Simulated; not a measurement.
# BAs (F-43m): how far a G0W0 gap depends on its settings

Aim: test how the G0W0 gap of BAs in the zincblende structure moves with the number of bands, the screening cutoff and the other choices.

Program: an electronic-structure code. G0W0, plane waves. Computed at 0 K without zero-point motion; spin polarisation is off.

## (1) The structure to begin with

The cell was relaxed beforehand with r2SCAN.

Space group F-43m (No. 216), cubic; conventional cell a = 4.784 Å, 13.68 Å³ an atom. B has 4 As at 2.07 Å; As has 4 B at 2.07 Å.

Coordinates:

```cif
data_structure
_symmetry_space_group_name_H-M 'F-43m'
_symmetry_Int_Tables_number 216
_cell_length_a 4.7837
_cell_length_b 4.7837
_cell_length_c 4.7837
_cell_angle_alpha 90.000
_cell_angle_beta 90.000
_cell_angle_gamma 90.000
_cell_volume 109.47
loop_
_atom_site_label
_atom_site_type_symbol
_atom_site_symmetry_multiplicity
_atom_site_Wyckoff_symbol
_atom_site_fract_x
_atom_site_fract_y
_atom_site_fract_z
_atom_site_occupancy
B1 B 4 a 0.00000 0.00000 0.00000 1
As1 As 4 d 0.25000 0.25000 0.75000 1
```

## (2) From LDA, 60 empty bands, 80 eV, plasmon_pole_fit_frequency 5

input.yaml

```yaml
crystal:
  lattice:
    - [0.0, 2.3918676038, 2.3918676038]
    - [2.3918676038, 0.0, 2.3918676038]
    - [2.3918676038, 2.3918676038, 0.0]
  atoms:
    - { symbol: B, position: [0.0, 0.0, 0.0] }
    - { symbol: As, position: [0.25, 0.25, 0.25] }
kpoints:
  mp_grid: { grid: [4, 4, 4] }
hamiltonian:
  xc: lda
scf:
  occupations: { method: fixed }
gw:
  n_empty_bands: 60
  ecut_chi: 80
  qp_bands: [v1, c1]
  qp_kpoints: band_edges
  screening: { model: godby_needs }
  plasmon_pole_fit_frequency: 5
```

Started as:

```sh
> dft run input.yaml --threads 4 --pin off --max-ram 3686MiB --backend cpu --events-out ev --progress --plain --runs-dir out
```

Standard output:

```text
Warning: RAYON_NUM_THREADS=4 ignored (pool sized by the plan → 4); use --threads N
Engine: dft, aarch64-unknown-linux-gnu
Pseudopotentials: kind: paw
Pseudopotential: B, paw, valence charge 3, recommended cutoff 420 eV (normal), B.paw
Pseudopotential: As, paw, valence charge 15, recommended cutoff 420 eV (normal), As.paw
Functional definition: SPW92
  exchange = slater_x
  correlation = pw_c
Crystal: 2 atoms, lattice volume = 27.368 Å³
Basis set: ecut = 420 eV, 531 PW (Γ)
Bands: 13, of which v1, the nominal top of the filled ones, is band 9 counted from 1 (8 counted from 0)
Symmetry: 24 space group operations
Space group: F-43m (ITA 216), of the structure as read, at distance tolerance 3.0e-5 Å
k-points: 8 of 64 (time reversal used)
Non-local potential: B, projectors of the file, l = 0: 2, l = 1: 2, l = 2: 1
Non-local potential: As, projectors of the file, l = 0: 2, l = 1: 2, l = 2: 3, l = 3: 1
PAW form: soft (Blöchl's): semilocal exchange-correlation on the pseudo side does not see the compensation charge
PAW frozen core: B, regenerated for the run's functional, and the local potential with it (the file was generated under x = pbe(κ = 0.804, μ = 0.2195149727645171), c = pbe(β = 0.06672455060314922))
PAW frozen core: As, regenerated for the run's functional, and the local potential with it (the file was generated under x = pbe(κ = 0.804, μ = 0.2195149727645171), c = pbe(β = 0.06672455060314922))
PAW one-centre angular grid: B, 110 points (default); XC on 64 Gauss nodes
PAW one-centre angular grid: As, 590 points (default); XC on 64 Gauss nodes
Initial density: superposition of atomic densities (neutral atoms: chi_scale 0, normalization atom), corrected by the library's trained network
Initial wavefunctions: pseudopotential atomic-orbital guess
Functional: x = slater, c = lda
SCF iter   1: F=—  HF=-4923.341902 eV  |F-HF|=—  |Δ(HF+E_count)|=         —  Δρ=6.77e-3  dr2=1.25e-2  ethr=1.77e-3  ⟨swp⟩=4.4  Hψ=513  notcnv=0  defer=13
preconditioner: auto → none  [insulator: Δε(μ)=1.340 eV  Ē_g=12.220 eV  n_scr=8 (ndim 8)  ℏωp=20.1 eV  f_vac=0.001  ε∞_Penn≈3.7]
SCF iter   2: F=—  HF=-4923.337569 eV  |F-HF|=—  |Δ(HF+E_count)|=   4.33e-3  Δρ=2.07e-3  dr2=8.28e-4  ethr=6.94e-5  ⟨swp⟩=2.0  Hψ=193  notcnv=0  defer=13
SCF iter   3: F=—  HF=-4923.337128 eV  |F-HF|=—  |Δ(HF+E_count)|=   4.42e-4  Δρ=9.13e-4  dr2=1.40e-4  ethr=4.60e-6  ⟨swp⟩=2.0  Hψ=195  notcnv=0  defer=13
SCF iter   4: F=—  HF=-4923.337079 eV  |F-HF|=—  |Δ(HF+E_count)|=   4.83e-5  Δρ=1.68e-4  dr2=2.69e-6  ethr=7.78e-7  ⟨swp⟩=2.1  Hψ=133  notcnv=0  defer=8
SCF iter   5: F=—  HF=-4923.337079 eV  |F-HF|=—  |Δ(HF+E_count)|=   1.35e-7  Δρ=3.00e-5  dr2=1.15e-7  ethr=1.49e-8  ⟨swp⟩=1.5  Hψ=109  notcnv=0
SCF iter   6: F=-4923.337079 eV  HF=-4923.337079 eV  |F-HF|=7.55e-11  |Δ(HF+E_count)|=   1.41e-8  Δρ=2.03e-6  dr2=4.20e-10  ethr=5.56e-10  ⟨swp⟩=3.1  Hψ=347  notcnv=0
SCF 1 converged in 6 iterations: F = -4923.337079 eV  dr2 = 4.20e-10
NSCF: frozen V_eff on 8 k-points
G₀W₀ screening: q 1/8
G₀W₀ screening: q 2/8 (q-point 5)
G₀W₀ screening: q 3/8 (q-point 6)
G₀W₀ screening: q 4/8 (q-point 2)
G₀W₀ screening: q 5/8 (q-point 4)
G₀W₀ screening: q 6/8 (q-point 8)
G₀W₀ screening: q 7/8 (q-point 3)
G₀W₀ screening: q 8/8 (q-point 7)
G₀W₀ self-energy: k 1/5
G₀W₀ self-energy: k 2/5
G₀W₀ self-energy: k 3/5
G₀W₀ self-energy: k 4/5
G₀W₀ self-energy: k 5/5
NSCF: frozen V_eff on 1 k-points
SCF converged after 6 iterations
Free energy (F): -4923.337079 eV
Harris-Foulkes:  -4923.337079 eV  (|F-HF|=7.55e-11)
Internal energy: -4923.337079 eV  (E = F + TS)
E sigma→0 (E₀):  -4923.337079 eV
Fermi energy:    10.812806 eV
--- Per-component energies (eV) ---
  E_band       = -216.403537
  E_kinetic    = 153.173410
  E_local      = -1707.748642  (includes V_loc(G=0)·N_el)
  E_nonlocal   = -652.193371
  E_hartree    = 943.611063
  E_xc         = -111.008906
  E_vxc        = -117.838253  (∫ρ·V_xc dr)
  E_paw        = -1827.946494  (= ΣΔE_a)
  E_vpaw       = 220.981240  (= ΣTr[D̂ρ^β])
  E_aug_tail   = 0.000008  (compensation charges beyond the density's cutoff)
  E_ewald      = -1723.345211
  E_core_change = 2.121064  (= ΣΔE_core)
  E_smearing   = -0.000000  (= −TS)
  E_closure    = 0.000000  (closes the sum)
  Σ components = -4923.337079   (vs F -4923.337079, Δ=0.00e0)
--- Band table (eV; the first three rows and the last of 8) ---
  k-point 0: bands = ["-25.0785", "-25.0785", "-25.0785", "-25.0564", "-25.0564", "-4.5549", "10.8128", "10.8128", "10.8128", "14.0432", "14.0432", "14.0432", "15.4050"]
  k-point 1: bands = ["-25.0769", "-25.0750", "-25.0750", "-25.0558", "-25.0558", "-3.5612", "5.8954", "9.6687", "9.6687", "13.8129", "15.4134", "15.4134", "18.5847"]
  k-point 2: bands = ["-25.0753", "-25.0728", "-25.0728", "-25.0539", "-25.0539", "-1.7189", "2.0845", "9.0008", "9.0008", "13.4502", "15.5502", "15.5502", "19.4973"]
  k-point 7: bands = ["-25.0750", "-25.0715", "-25.0632", "-25.0591", "-25.0534", "-0.2995", "2.9025", "5.3227", "5.6218", "15.9938", "16.6382", "17.4835", "17.8180"]
--- G₀W₀: ω_p = 5.0000 eV, 64 q-points, 60 empty bands' worth ---
  eigenvalues of the whole cell's RPA ε∞ on this k-mesh (on a slab, of 1 + 4πα/V) = 14.4797, 14.4797, 14.4797; static W/v taken at q = 0 is 0.069062
  GN-PPA: 25030/117823 pairs with Re ω̃² < 0 across q-mesh
  bands read: the sum over 69 bands ends inside a degenerate multiplet in 1 slot, whose members it reads at an even weight; the widest, k=3: bands 69 to 70 (counted from 1) at 1/2 each
  gw.qp_kpoints: band_edges: 5 of 8 stored k-points solved, in 1 pass; an edge of the gap read off the rows below is read off those points alone
    valence top: of the k-points left out ik 5 came nearest to being solved in a further pass, in band 9 (counted from 1, as in the quasiparticle table): it holds the edge there only if its correction is more favourable than any solved in that band by at least 1.959 eV; those differ by 0.223 eV
    conduction bottom: of the k-points left out ik 4 came nearest to being solved in a further pass, in band 10 (counted from 1, as in the quasiparticle table): it holds the edge there only if its correction is more favourable than any solved in that band by at least 0.996 eV; those differ by 0.177 eV
    ik  band        ε_KS         Σx   Σc(E_QP)       V_xc       Z   E_QP_lin       E_QP  E_QP is
     0     9     10.8128   -16.7642     1.5927   -15.3334  0.7785    10.9746    10.9748  root
     0    10     14.0432    -8.9884    -4.2899   -14.1191  0.7799    14.8896    14.8840  root
     1     9      9.6687   -16.7142     1.8962   -14.9272  0.7747     9.7778     9.7779  root
     1    10     13.8129    -9.5453    -4.5144   -14.9121  0.7746    14.6713    14.6653  root
     2     9      9.0008   -16.9671     2.2097   -14.8203  0.7707     9.0637     9.0637  root
     2    10     13.4502    -9.8248    -4.4602   -15.1020  0.7754    14.2724    14.2672  root
     3     9      8.1199   -16.6674     2.3837   -14.2988  0.7671     8.1350     8.1350  root
     3    10     12.4059    -8.2326    -4.0144   -12.9223  0.7862    13.0843    13.0813  root
     6     9      6.7504   -16.9916     2.9584   -13.9721  0.7517     6.6890     6.6894  root
     6    10     12.1311    -7.4473    -4.1095   -12.2391  0.7929    12.8166    12.8134  root
```

Wall time 3 s (4 threads of Arm Neoverse N1, shared host); peak memory 0.33 GiB.

With 60 empty bands and 80 eV for the screening, the 4×4×4 mesh shows 1.32 eV for LDA and 1.84 eV for the quasiparticles (+0.52 eV). The renormalisation factors Z of the two edge bands lie between 0.75 and 0.79.

## (3) From PBE, 150 empty bands, 100 eV

Edit input.yaml of step 2 so:

```diff
@@ -11,3 +11,3 @@
 hamiltonian:
-  xc: lda
+  xc: pbe
 scf:
@@ -15,7 +15,6 @@
 gw:
-  n_empty_bands: 60
-  ecut_chi: 80
+  n_empty_bands: 150
+  ecut_chi: 100
   qp_bands: [v1, c1]
   qp_kpoints: band_edges
-  screening: { model: godby_needs }
-  plasmon_pole_fit_frequency: 5
+  screening: { model: contour_deformation }
```

Started as:

```sh
> dft run input.yaml --threads 4 --pin off --max-ram 3686MiB --backend cpu --events-out ev --progress --plain --runs-dir out
```

Standard output:

```text
Warning: RAYON_NUM_THREADS=4 ignored (pool sized by the plan → 4); use --threads N
[... 4 set-up lines as earlier in the session ...]
Functional definition: PBE
  parameter kappa = 0.804
  parameter beta = 0.06672455060314922
  exchange = pbe_x(kappa = kappa, mu = beta*pi^2/3)
  correlation = pbe_c(beta = beta)
Crystal: 2 atoms, lattice volume = 27.368 Å³
Basis set: ecut = 420 eV, 531 PW (Γ)
Bands: 13, of which v1, the nominal top of the filled ones, is band 9 counted from 1 (8 counted from 0)
[... 2 set-up lines as earlier in the session ...]
k-points: 8 of 64 (time reversal used)
[... 7 set-up lines as earlier in the session ...]
Functional: x = pbe(κ = 0.804, μ = 0.2195149727645171), c = pbe(β = 0.06672455060314922)
SCF iter   1: F=—  HF=-5011.924699 eV  |F-HF|=—  |Δ(HF+E_count)|=         —  Δρ=2.43e-3  dr2=1.94e-3  ethr=1.77e-3  ⟨swp⟩=4.4  Hψ=513  notcnv=0  defer=12
preconditioner: auto → none  [insulator: Δε(μ)=1.448 eV  Ē_g=12.283 eV  n_scr=8 (ndim 8)  ℏωp=20.1 eV  f_vac=0.001  ε∞_Penn≈3.7]
SCF iter   2: F=—  HF=-5011.924226 eV  |F-HF|=—  |Δ(HF+E_count)|=   4.72e-4  Δρ=1.01e-3  dr2=2.72e-4  ethr=1.08e-5  ⟨swp⟩=2.0  Hψ=195  notcnv=0  defer=13
SCF iter   3: F=—  HF=-5011.924257 eV  |F-HF|=—  |Δ(HF+E_count)|=   3.06e-5  Δρ=1.53e-4  dr2=4.93e-6  ethr=1.51e-6  ⟨swp⟩=2.9  Hψ=188  notcnv=0  defer=13
SCF iter   4: F=—  HF=-5011.924259 eV  |F-HF|=—  |Δ(HF+E_count)|=   1.54e-6  Δρ=6.80e-5  dr2=8.67e-7  ethr=2.74e-8  ⟨swp⟩=2.0  Hψ=176  notcnv=0
SCF iter   5: F=—  HF=-5011.924259 eV  |F-HF|=—  |Δ(HF+E_count)|=   6.44e-7  Δρ=2.60e-5  dr2=1.30e-7  ethr=4.82e-9  ⟨swp⟩=3.0  Hψ=178  notcnv=0
SCF iter   6: F=-5011.924259 eV  HF=-5011.924259 eV  |F-HF|=7.67e-9  |Δ(HF+E_count)|=   1.26e-7  Δρ=5.16e-6  dr2=4.29e-9  ethr=5.56e-10  ⟨swp⟩=4.0  Hψ=389  notcnv=0
SCF 1 converged in 6 iterations: F = -5011.924259 eV  dr2 = 4.29e-9
NSCF: frozen V_eff on 8 k-points
G₀W₀ screening: q 1/8
G₀W₀ screening: q 2/8 (q-point 5)
G₀W₀ screening: q 3/8 (q-point 6)
G₀W₀ screening: q 4/8 (q-point 2)
G₀W₀ screening: q 5/8 (q-point 4)
G₀W₀ screening: q 6/8 (q-point 8)
G₀W₀ screening: q 7/8 (q-point 3)
G₀W₀ screening: q 8/8 (q-point 7)
G₀W₀ self-energy: k 1/5
G₀W₀ self-energy: k 2/5
G₀W₀ self-energy: k 3/5
G₀W₀ self-energy: k 4/5
G₀W₀ self-energy: k 5/5
NSCF: frozen V_eff on 1 k-points
SCF converged after 6 iterations
Free energy (F): -5011.924259 eV
Harris-Foulkes:  -5011.924259 eV  (|F-HF|=7.67e-9)
Internal energy: -5011.924259 eV  (E = F + TS)
E sigma→0 (E₀):  -5011.924259 eV
Fermi energy:    11.097532 eV
--- Per-component energies (eV) ---
  E_band       = -210.415636
  E_kinetic    = 152.651860
  E_local      = -1698.657513  (includes V_loc(G=0)·N_el)
  E_nonlocal   = -657.989614
  E_hartree    = 942.231825
  E_xc         = -111.393671
  E_vxc        = -117.619599  (∫ρ·V_xc dr)
  E_paw        = -1915.421942  (= ΣΔE_a)
  E_vpaw       = 226.734365  (= ΣTr[D̂ρ^β])
  E_aug_tail   = 0.000007  (compensation charges beyond the density's cutoff)
  E_ewald      = -1723.345211
  E_smearing   = -0.000000  (= −TS)
  E_closure    = 0.000000  (closes the sum)
  Σ components = -5011.924259   (vs F -5011.924259, Δ=0.00e0)
--- Band table (eV; the first three rows and the last of 8) ---
  k-point 0: bands = ["-24.7001", "-24.7001", "-24.7001", "-24.6786", "-24.6786", "-4.2791", "11.0975", "11.0975", "11.0975", "14.3567", "14.3567", "14.3567", "15.7207"]
  k-point 1: bands = ["-24.6985", "-24.6966", "-24.6966", "-24.6779", "-24.6779", "-3.2811", "6.1680", "9.9509", "9.9509", "14.1343", "15.7336", "15.7336", "18.9729"]
  k-point 2: bands = ["-24.6969", "-24.6944", "-24.6944", "-24.6759", "-24.6759", "-1.4224", "2.3385", "9.2805", "9.2805", "13.7576", "15.8690", "15.8690", "19.9665"]
  k-point 7: bands = ["-24.6967", "-24.6930", "-24.6847", "-24.6812", "-24.6755", "0.0399", "3.0601", "5.6276", "5.9243", "16.3544", "17.0133", "17.8896", "18.1040"]
--- G₀W₀: contour deformation, 7 samples at zero and on the imaginary axis and 2 off it, 64 q-points, 150 empty bands' worth ---
  eigenvalues of the whole cell's RPA ε∞ on this k-mesh (on a slab, of 1 + 4πα/V) = 14.2415, 14.2415, 14.2415; static W/v taken at q = 0 is 0.070217
  bands read: the sum over 159 bands ends inside a degenerate multiplet in 2 slots, whose members it reads at an even weight; the widest, k=0: bands 159 to 161 (counted from 1) at 1/3 each
  gw.qp_kpoints: band_edges: 5 of 8 stored k-points solved, in 1 pass; an edge of the gap read off the rows below is read off those points alone
    valence top: of the k-points left out ik 5 came nearest to being solved in a further pass, in band 9 (counted from 1, as in the quasiparticle table): it holds the edge there only if its correction is more favourable than any solved in that band by at least 1.963 eV; those differ by 0.187 eV
    conduction bottom: of the k-points left out ik 4 came nearest to being solved in a further pass, in band 10 (counted from 1, as in the quasiparticle table): it holds the edge there only if its correction is more favourable than any solved in that band by at least 0.957 eV; those differ by 0.319 eV
    ik  band        ε_KS         Σx   Σc(E_QP)       V_xc       Z   E_QP_lin       E_QP  E_QP is
     0     9     11.0975   -16.7542     1.2251   -15.0439  0.7942    10.6108    10.6123  root
     0    10     14.3567    -8.9525    -4.5646   -13.7800  0.7941    14.6204    14.6197  root
     1     9      9.9509   -16.7038     1.5326   -14.6380  0.7896     9.4155     9.4177  root
     1    10     14.1343    -9.5435    -4.8013   -14.6386  0.7887    14.4290    14.4282  root
     2     9      9.2805   -16.9558     1.8446   -14.5321  0.7851     8.6982     8.7013  root
     2    10     13.7576    -9.8149    -4.7460   -14.8366  0.7909    14.0341    14.0333  root
     3     9      8.4017   -16.6582     2.0352   -14.0122  0.7798     7.7860     7.7908  root
     3    10     12.7483    -8.2261    -4.2715   -12.6103  0.8015    12.8609    12.8608  root
     6     9      7.0305   -16.9841     2.6237   -13.6880  0.7645     6.3525     6.3582  root
     6    10     12.5252    -7.7479    -4.2725   -11.9957  0.8039    12.5005    12.5005  root
```

Run time: 7 s. Hardware: 4 threads of Arm Neoverse N1, shared host; peak memory 0.45 GiB.

With 150 empty bands and 100 eV for the screening, the 4×4×4 mesh shows 1.43 eV for PBE and 1.89 eV for the quasiparticles (+0.46 eV). The renormalisation factors Z of the two edge bands lie between 0.76 and 0.80.

[end of part 1 of 2]
